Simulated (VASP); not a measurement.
The system is GaBiSe4.

```
CELL_PARAMETERS angstrom
-4.00767 4.00767 3.16320
4.00767 -4.00767 3.16320
4.00767 4.00767 -3.16320
ATOMIC_POSITIONS crystal
Ga 0.00000 0.00000 0.00000
Bi 0.50000 0.50000 0.00000
Se 0.40835 0.90835 0.81669
Se 0.90835 0.09165 0.50000
Se 0.59165 0.40835 0.50000
Se 0.09165 0.59165 0.18331
```

The cell was built by a generator and needn't be a form met in nature.

```yaml
Program: VASP 6.6.1
Task: relaxation of cell and atoms
Functional: PBE
Potentials_or_basis: VASP PAW PBE potentials, release 64 (Ga_d, Bi_d, Se)
Cutoff: 520 eV
k_mesh: 3 × 3 × 3
Occupations: gaussian, width 0.15 eV
Spin: no spin polarisation
```

At the start: pressure -7.8 GPa; volume 33.87 Å³/atom.

**Question.** How do energy, volume and symmetry change on relaxing?

**Answer.** Over 22 steps the energy falls by 751.3 meV/atom and the volume is 25.66 Å³/atom (-24.2 %); space group I422 (No. 97, to 0.05 Å).

The path:
| step | energy change (eV) | largest force (eV/Å) | pressure (GPa) | volume (Å³) |
| --- | --- | --- | --- | --- |
| 1 | 0.0000 | 0.1128 | -7.79 | 203.22 |
| 2 | -1.8640 | 0.6267 | -3.44 | 158.51 |
| 3 | -2.0400 | 0.8085 | 0.10 | 146.46 |
| 4 | -2.0422 | 0.8297 | 0.86 | 145.11 |
| 5 | -2.4138 | 0.9948 | 1.26 | 142.15 |
| 6 | -3.7211 | 0.8962 | 6.85 | 132.04 |
| 7 | 13.4671 | 35.3523 | 90.01 | 107.67 |
| 8 | -3.5615 | 1.0534 | 6.96 | 131.53 |
| 9 | -2.3548 | 2.5292 | 24.61 | 120.13 |
| 10 | -3.6080 | 0.8657 | 9.06 | 129.41 |
| 11 | -3.5975 | 0.6344 | 10.78 | 127.92 |
| 12 | -3.6994 | 0.4543 | 10.62 | 128.84 |
| 13 | -3.8739 | 0.3257 | 10.85 | 131.50 |
| 14 | -4.0579 | 0.1979 | 8.68 | 134.54 |
| 15 | -4.4001 | 0.1406 | 3.23 | 143.95 |
| 16 | -4.3452 | 0.6658 | -3.46 | 164.05 |
| 17 | -4.4800 | 0.4034 | -0.35 | 152.95 |
| 18 | -4.4808 | 0.3847 | 0.04 | 152.15 |
| 19 | -4.4886 | 0.3263 | -0.09 | 152.46 |
| 20 | -4.5042 | 0.1408 | -0.02 | 153.36 |
| 21 | -4.4962 | 0.3221 | 0.26 | 155.17 |
| 22 | -4.5077 | 0.0050 | 0.07 | 153.96 |

Final structure:
```cif
data_structure
_symmetry_space_group_name_H-M 'P 1'
_symmetry_Int_Tables_number 1
_cell_length_a 5.8780
_cell_length_b 5.8780
_cell_length_c 5.8780
_cell_angle_alpha 113.741
_cell_angle_beta 113.741
_cell_angle_gamma 101.232
_cell_volume 153.96
loop_
_atom_site_label
_atom_site_type_symbol
_atom_site_fract_x
_atom_site_fract_y
_atom_site_fract_z
_atom_site_occupancy
Ga1 Ga 0.00000 0.00000 0.00000 1
Bi1 Bi 0.50000 0.50000 0.00000 1
Se1 Se 0.38085 0.88085 0.76170 1
Se2 Se 0.88085 0.11915 0.50000 1
Se3 Se 0.61915 0.38085 0.50000 1
Se4 Se 0.11915 0.61915 0.23830 1
```

Caveat: the k mesh is coarse (spacing up to 0.42 Å⁻¹), so the values aren't converged; the volume moved by over 15 % at a fixed basis, so the end points are rough; the relaxation stopped at a loose force limit of 0.08 eV/Å, so its end isn't a converged minimum.

Time and hardware: the PBE cell relaxation behind this (6 atoms in its input) took 9.9 min of wall time on one MPI rank of Intel Xeon Platinum 8259CL (Skylake/Cascade Lake). Command: `mpirun -np 1 vasp_std > vasp.out`. The host was shared with other jobs.
